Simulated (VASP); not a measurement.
# VASP 6.6.1 run: MgTe

INCAR

```
SIGMA = 0.02
ISMEAR = -1
NSW = 0
LREAL = .FALSE.
NELM = 84
LASPH = .TRUE.
IBRION = -1
NBANDS = 11
EDIFF = 1E-7
PREC = Accurate
LCHARG = .FALSE.
ENCUT = 520
ISIF = 2
LWAVE = .FALSE.
GGA = 91
```

KPOINTS

```
KPOINTS created by Atomic Simulation Environment
0
Gamma
8 8 8
0 0 0
```

POSCAR

```
Mg Te
 1.0000000000000000
     0.0000000000000000    2.9754042787000001    3.1241744925999999
     2.9754042787000001    0.0000000000000000    3.1241744925999999
     2.9754042787000001    2.9754042787000001    0.0000000000000000
 Mg  Te
   1   1
Cartesian
  0.0000000000000000  0.0000000000000000  0.0000000000000000
  2.9754042787000001  2.9754042787000001  3.1241744925999990
```

The recommended PBE PAW datasets give the neutral cell 8 valence electrons.

Command

```
mpirun -np 1 vasp_std
```

Q: Predict the outcome of this run.

A: It converged. Results: gap between bands v and c on the k mesh 0.20 eV; least direct gap on the k mesh 1.76 eV; pressure -1.4 GPa. Band v is the last that the valence electrons fill when counted band by band, and c is the next.

OSZICAR

```
N       E                     dE             d eps       ncg     rms          rms(c)
DAV:   1     0.204973504179E+02    0.20497E+02   -0.30671E+03  1314   0.557E+02
DAV:   2    -0.519045248158E+01   -0.25688E+02   -0.24480E+02  1595   0.822E+01
DAV:   3    -0.651360654833E+01   -0.13232E+01   -0.13207E+01  1662   0.198E+01
DAV:   4    -0.652760972686E+01   -0.14003E-01   -0.14002E-01  1492   0.242E+00
DAV:   5    -0.652791145908E+01   -0.30173E-03   -0.30173E-03  1561   0.344E-01    0.317E+00
DAV:   6    -0.634350856191E+01    0.18440E+00   -0.28219E-01  1415   0.183E+00    0.209E+00
DAV:   7    -0.630410692795E+01    0.39402E-01   -0.19325E-01  1490   0.159E+00    0.873E-01
DAV:   8    -0.630318534239E+01    0.92159E-03   -0.92984E-03  1430   0.470E-01    0.180E-01
DAV:   9    -0.630319116653E+01   -0.58241E-05   -0.35329E-04  1517   0.101E-01    0.868E-02
DAV:  10    -0.630318988834E+01    0.12782E-05   -0.37708E-05  1490   0.304E-02    0.253E-02
DAV:  11    -0.630319008563E+01   -0.19729E-06   -0.45616E-06  1554   0.106E-02    0.138E-02
DAV:  12    -0.630318969011E+01    0.39552E-06   -0.78305E-08  1076   0.189E-03    0.804E-03
DAV:  13    -0.630318950056E+01    0.18954E-06   -0.52219E-07  1370   0.255E-03    0.312E-04
DAV:  14    -0.630318951710E+01   -0.16537E-07   -0.13264E-08   733   0.700E-04
   1 F= -.63031895E+01 E0= -.63031850E+01  d E =-.900406E-05
```

On sound settings PBE gives a gap of 0.18 eV on its mesh and a pressure of -1.4 GPa for the intended cell.

The VASP run behind this (2 atoms in its input) took 32 s of wall time on one MPI rank of Intel Xeon Platinum 8488C. The host was shared with other jobs.
